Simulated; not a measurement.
## Trial structures of Ca3Zn3Pd2: starts and ends

Level of theory: DFT PBE, scalar-relativistic, plane waves, PAW. All cells share a 420 eV cutoff and Γ-centred k meshes spaced about 0.3 Å⁻¹ or finer (0.25 for metals, 2π included). No spin polarisation in the final relaxations.

Each guess was relaxed in cell and atoms at zero pressure, within the symmetry of its start. These are static total energies at zero pressure. Coordination counts all near atoms (those within 1.25 times the shortest distance at each site; a plus sign parts nearer from farther groups; a slash parts the counts of unlike sites).

```
guess       made from  start group  V start (Å³/atom)  end group  V end (Å³/atom)         coordination at the end  gap on mesh (eV)  E over the lowest end (meV/atom)
    1  Mn3Fe3Ge2 type        P-6m2               15.7          ?                ?                               ?                 ?                                 ?
    2  La2Sn3Pb3 type         Pmmm               17.7       Pmmm             21.6  Ca 12/4+8, Zn 8/12/4+8, Pd 2+6                 0                                93
    3   Nb3V3Ge2 type          R32               17.7        R32             24.0           Ca 10, Zn 2+2, Pd 3+3                 0                                 0
    4  Ce2In3Sn3 type         Pmmm               17.3       Pmmm             21.0     Ca 14/8+6, Zn 8+4/13, Pd 13                 0                               101
```

Guess 1 as it starts:

```
Ca Zn Pd
1.0
     5.66614    0.00000    0.00000
    -2.83307    4.90702    0.00000
     0.00000    0.00000    4.52921
Ca Zn Pd
3 3 2
Direct
  0.65333 0.82667 0.00000
  0.17333 0.82667 0.00000
  0.17333 0.34667 0.00000
  0.01255 0.50627 0.50000
  0.49373 0.50627 0.50000
  0.49373 0.98745 0.50000
  0.00000 0.00000 0.50000
  0.66667 0.33333 0.00000
```

Problem. Fill in the missing row: what does this guess relax into, and where does it rank?

Solution. It ends in space group P-6m2 (No. 187), with a = 7.264 Å, c = 4.120 Å, 23.5 Å³/atom and no gap. It lies 150 meV/atom over the lowest end, above guess 4 and so the highest of the set. Counting all near atoms, this end has Ca 6+6, Zn 4+4, Pd 6 and the lowest (guess 3) has Ca 10, Zn 2+2, Pd 3+3.

```yaml
crystal:
  lattice:
    - [7.26388, 0.00000, 0.00000]
    - [-3.63194, 6.29070, 0.00000]
    - [0.00000, 0.00000, 4.12044]
  atoms:
    - { symbol: Ca, position: [0.66831, 0.83416, 0.00000] }
    - { symbol: Ca, position: [0.16584, 0.83416, 0.00000] }
    - { symbol: Ca, position: [0.16584, 0.33169, 0.00000] }
    - { symbol: Zn, position: [0.91874, 0.45937, 0.50000] }
    - { symbol: Zn, position: [0.54063, 0.45937, 0.50000] }
    - { symbol: Zn, position: [0.54063, 0.08126, 0.50000] }
    - { symbol: Pd, position: [0.00000, 0.00000, 0.50000] }
    - { symbol: Pd, position: [0.66667, 0.33333, 0.00000] }
```

The zero of energy is the elements' standard structures at the same level; no fitted shifts are applied.

Problem. Is the lowest end bound against the elements?

Solution. Yes: its formation energy is −0.46 eV/atom. It lies below the elements, which doesn't yet make it stable against other compounds or structures.

The k mesh leaves some 4 meV/atom of noise in the energy of each metallic cell. Cells relaxed within their symmetry can be saddle points. A lower structure may well exist outside this small set. Some structure types and database cells were kept out of the candidates from the start, so a known form may be missing.

Run times: 8 of the runs behind this (PBE cell relaxation; inputs of 8 atoms) took 2.5 to 13 min of wall time each (median 6.2 min), on one thread of Arm Neoverse N1. Launch command: `dft run input.yaml --threads 1 --pin off --max-ram 2560MiB --backend cpu --events-out ev --progress --plain --runs-dir out`. The hosts were shared with other jobs. The program was a development build.
